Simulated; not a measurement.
**Energy ranking of AlGa₂Sb₃ structures**

All numbers below come from an electronic-structure code, DFT PBE, scalar-relativistic, plane waves, PAW. All cells share a 420 eV cutoff and Γ-centred k meshes spaced at most about 0.3 Å⁻¹ (about 0.25 or finer for metals, 2π included). No spin polarisation.

Energies over the elements count from the elements' standard structures at the same level, with no fitted energy shifts.

Temperature and zero-point effects are left out. Only the structures computed here compete, so a lower one can exist. For metals, differences of a few meV/atom aren't resolved. These runs have no spin–orbit coupling, which can matter for Sb. Kohn–Sham gaps at this level usually fall short of measured ones. The missing spin–orbit coupling can work the other way here. The zero gap of P3m1 at 30.0 Å³/atom, P6_3mc may come from the functional, which often closes small gaps.

Invented guesses were relaxed alike, and ends that match in structure were merged. ΔE counts from the first row. Coordination counts Sb atoms around Al and Ga (those within 1.25 times the shortest such distance or 1.15 times the sum of covalent radii, 1.27 where that leaves under three; a plus sign parts nearer from farther groups; the shortest distance is added where it exceeds 1.18 times the sum of covalent radii). The ends were matched against large subsets of the Crystallography Open Database and the Materials Project, so a missing match doesn't prove that a structure is unreported.

| # | reached from | type and space group | atoms | Å³/atom | coordination | ΔE (meV/atom) | gap on mesh (eV) | in databases | checks |
| --- | --- | --- | --- | --- | --- | --- | --- | --- | --- |
| 1 | Al and Ga ordered on zinc blende sites | P3m1 (No. 156) | 6 | 30.1 | Al 4, Ga 4 | 0 | 0.06 | no match | no imaginary mode on a 2×2×1 q mesh |
| 2 | Al and Ga ordered on zinc blende sites | I-4m2 (No. 119) | 6 | 30.0 | Al 4, Ga 4 | 1 | 0.16 | no match | - |
| 3 | Al and Ga ordered on wurtzite sites | P3m1 (No. 156) | 12 | 30.0 | Al 4, Ga 4 | 11 | 0.00 | no match | - |
| 4 | Al and Ga ordered on wurtzite sites | P6_3mc (No. 186) | 12 | 30.0 | Al 4, Ga 4 | 11 | 0.00 | no match | - |
| 5 | random cell | P4mm (No. 99) | 6 | 24.8 | Al 5, Ga 4+2 from 3.2 Å | 262 | 0.00 | no match | - |
| 6 | Ce2CuGe3 type (P-6m2) | P-6m2 (No. 187) | 6 | 24.4 | Al 5, Ga 9 from 3.4 Å | 298 | 0.00 | no match | - |
| 7 | Li3Tl2Cd type (P4/mmm) | P4/mmm (No. 123) | 6 | 23.5 | Al 8, Ga 8 from 3.1 Å | 316 | 0.00 | no match | - |
| 8 | random cell | R-3m (No. 166) | 6 | 26.2 | Al 6, Ga 3+6 from 3.2 Å | 363 | 0.00 | no match | - |
| 9 | NdAl2Pt3 type (P6/mmm) | P6/mmm (No. 191) | 6 | 28.2 | Al 12 from 4.0 Å, Ga 6 from 3.1 Å | 518 | 0.00 | no match | - |

The first two are tied within the noise. The first: Space group P3m1 (No. 156), trigonal, a = 4.397 Å, c = 10.767 Å. Al is surrounded by 4 Sb at 2.69–2.70 Å; around Ga on its first site lie 4 Sb at 2.69 Å; around Ga on its second site lie 4 Sb at 2.69–2.70 Å; Sb on its first site is surrounded by 4 Ga at 2.69 Å; Sb on its second site has 3 Ga at 2.69 Å and 1 Al at 2.70 Å; 1 more site not described. Its energy over the elements is −0.167 eV/atom. It lies below the elements, which doesn't yet make it stable against other compounds or structures. An observed structure of this formula, if there is one, may be missing.

```cif
data_structure
_symmetry_space_group_name_H-M 'P3m1'
_symmetry_Int_Tables_number 156
_cell_length_a 4.3974
_cell_length_b 4.3974
_cell_length_c 10.7671
_cell_angle_alpha 90.000
_cell_angle_beta 90.000
_cell_angle_gamma 120.000
_cell_volume 180.31
loop_
_atom_site_label
_atom_site_type_symbol
_atom_site_symmetry_multiplicity
_atom_site_Wyckoff_symbol
_atom_site_fract_x
_atom_site_fract_y
_atom_site_fract_z
_atom_site_occupancy
Al1 Al 1 b 0.33333 0.66667 0.41633 1
Ga1 Ga 1 a 0.00000 0.00000 0.75043 1
Ga2 Ga 1 c 0.66667 0.33333 0.08298 1
Sb1 Sb 1 a 0.00000 0.00000 0.99999 1
Sb2 Sb 1 b 0.33333 0.66667 0.66695 1
Sb3 Sb 1 c 0.66667 0.33333 0.33333 1
```

The second: Space group I-4m2 (No. 119), tetragonal, a = 4.397 Å, c = 18.648 Å. Al is surrounded by 4 Sb at 2.69 Å; around Ga lie 4 Sb at 2.69 Å; around Sb on a site of symmetry -4m2 lie 4 Ga at 2.69 Å; Sb on a site of symmetry 2mm has 2 Al at 2.69 Å and 2 Ga at 2.69 Å. Counting Sb atoms around Al and Ga, the first and the second both have Al 4, Ga 4. Shaken at random and relaxed again, row 1 came back. Shaken at random and relaxed again, row 3 came back. Shaken at random and relaxed again, row 4 came back. Cells without such a test can be saddle points.

```
Al Ga Sb
1.0
    -2.19870    2.19870    9.32384
     2.19870   -2.19870    9.32384
     2.19870    2.19870   -9.32384
Al Ga Sb
1 2 3
Direct
  0.75000 0.25000 0.50000
  0.41689 0.91689 0.50000
  0.08311 0.58311 0.50000
  0.00000 0.00000 0.00000
  0.66657 0.66657 0.00000
  0.33343 0.33343 0.00000
```
